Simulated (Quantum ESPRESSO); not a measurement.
A run of Quantum ESPRESSO 7.5:

Contents of pw.in:

```
&CONTROL
  calculation = 'scf'
  prefix = 'pwscf'
  outdir = './tmp'
  pseudo_dir = './pseudo'
  tprnfor = .true.
  tstress = .true.
  disk_io = 'low'
/
&SYSTEM
  ibrav = 0
  celldm(1) = 8
  nat = 4
  ntyp = 3
  ecutwfc = 45
  ecutrho = 360
  nbnd = 34
  occupations = 'smearing'
  smearing = 'gaussian'
  degauss = 0.00367493
  nspin = 2
  starting_magnetization(1) = 0.125
  starting_magnetization(2) = -0.125
  starting_magnetization(3) = 0
/
&ELECTRONS
  conv_thr = 1.6d-07
  electron_maxstep = 100
  mixing_beta = 0.7
  mixing_ndim = 20
/
ATOMIC_SPECIES
Pd1  106.4200 pd_pbe_v1.4.uspp.F.UPF
Pd2  106.4200 pd_pbe_v1.4.uspp.F.UPF
S     32.0600 s_pbe_v1.4.uspp.F.UPF
CELL_PARAMETERS alat
  0.9881744087348   0.0000000000000   0.0000000000000
 -0.4940872043674   0.8557841412468   0.0000000000000
  0.0000000000000   0.0000000000000   1.6184015294963
ATOMIC_POSITIONS crystal
Pd1    0.6666666667    0.3333333333    0.0000000000
Pd2    0.3333333333    0.6666666667    0.5000000000
S      0.6666666667    0.3333333333    0.6252000000
S      0.3333333333    0.6666666667    0.1252000000
K_POINTS automatic
5 5 3 0 0 0
HUBBARD {ortho-atomic}
U Pd1-4d 4.0
U Pd2-4d 4.0
```

Contents of pp_density.in:

```
&INPUTPP
  prefix = 'pwscf'
  outdir = './tmp'
  filplot = 'density.dat'
  plot_num = 0
/
&PLOT
  nfile = 1
  filepp(1) = 'density.dat'
  iflag = 3
  output_format = 6
  fileout = 'density.cube'
/
```

The input pp_potential.in:

```
&INPUTPP
  prefix = 'pwscf'
  outdir = './tmp'
  filplot = 'potential.dat'
  plot_num = 11
/
&PLOT
  nfile = 1
  filepp(1) = 'potential.dat'
  iflag = 3
  output_format = 6
  fileout = 'potential.cube'
/
```

pp_spin.in

```
&INPUTPP
  prefix = 'pwscf'
  outdir = './tmp'
  filplot = 'spin.dat'
  plot_num = 6
/
&PLOT
  nfile = 1
  filepp(1) = 'spin.dat'
  iflag = 3
  output_format = 6
  fileout = 'spin.cube'
/
```

Potentials or basis: GBRV 1.5 PBE.

The run is started by

```sh
$ OMP_NUM_THREADS=1 mpirun -n 2 pw.x -nk 2 -in pw.in > pw.out
$ OMP_NUM_THREADS=1 mpirun -n 1 pp.x -in pp_density.in > pp_density.out
$ OMP_NUM_THREADS=1 mpirun -n 1 pp.x -in pp_potential.in > pp_potential.out
$ OMP_NUM_THREADS=1 mpirun -n 1 pp.x -in pp_spin.in > pp_spin.out
```

Hardware: 2 MPI ranks on AMD EPYC 7571, on a shared host.

Question: How long does it take, and how much memory?

Answer: Run time: 2.6 min on 2 MPI ranks on AMD EPYC 7571 (shared host), peak memory 0.6 GiB a rank. Counts: scf iterations 18, k pools 2, bands 34, k points 12, g dense 80941.
